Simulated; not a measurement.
**ZrS₂: rattling a relaxed structure**

It was reached by relaxing an invented guess, and it needn't be the stable form of this composition.

Method: DFT PBE, scalar-relativistic, plane waves, PAW. Plane waves to 420 eV, a k mesh through Γ of 12×12×1 on the computed 3-atom cell and Gaussian smearing (0.02 eV); no spin polarisation.

The cell below (3 atoms, layer group p-3m1 (No. 72)) is relaxed within its symmetry. The sheet is periodic along a and b; c holds vacuum.

```
Zr S
1.0
     3.68521    0.00000    0.00000
    -1.84261    3.19149    0.00000
     0.00000    0.00000   29.42706
Zr S
1 2
Cartesian
  0.0000 0.0000 8.4620
  1.8426 1.0638 7.0139
  0.0000 2.1277 9.9101
```

For the test a repeat of it with 6 atoms (edges 7.37, 3.69 Å) was strained at random (σ = 1.5 % a component), the atoms were moved at random (σ = 0.15 Å), and all was relaxed again on a coarse 4×4×1 mesh (in the run’s order of axes) with 0.10 eV smearing, with no symmetry imposed.

Question: Is the structure stable against such a distortion?

Answer: It returns, within 1 meV/atom of the unmoved cell on that mesh and with the same symmetry when read at 0.1 Å (C2/m at 0.01 Å, so small strains and shifts remain). No instability shows in this cell; modes of other wave vectors, which need another repeat, aren't tested.

Wall times, where recorded: PBE single point (6 atoms), 14 s; PBE cell relaxation (2 runs, 3 to 6 atoms), 42 s to 2.5 min each. They ran on one thread of Arm Neoverse V1. The times give a sense of scale, and aren't a controlled comparison. The hosts were shared with other jobs. The program was a development build.
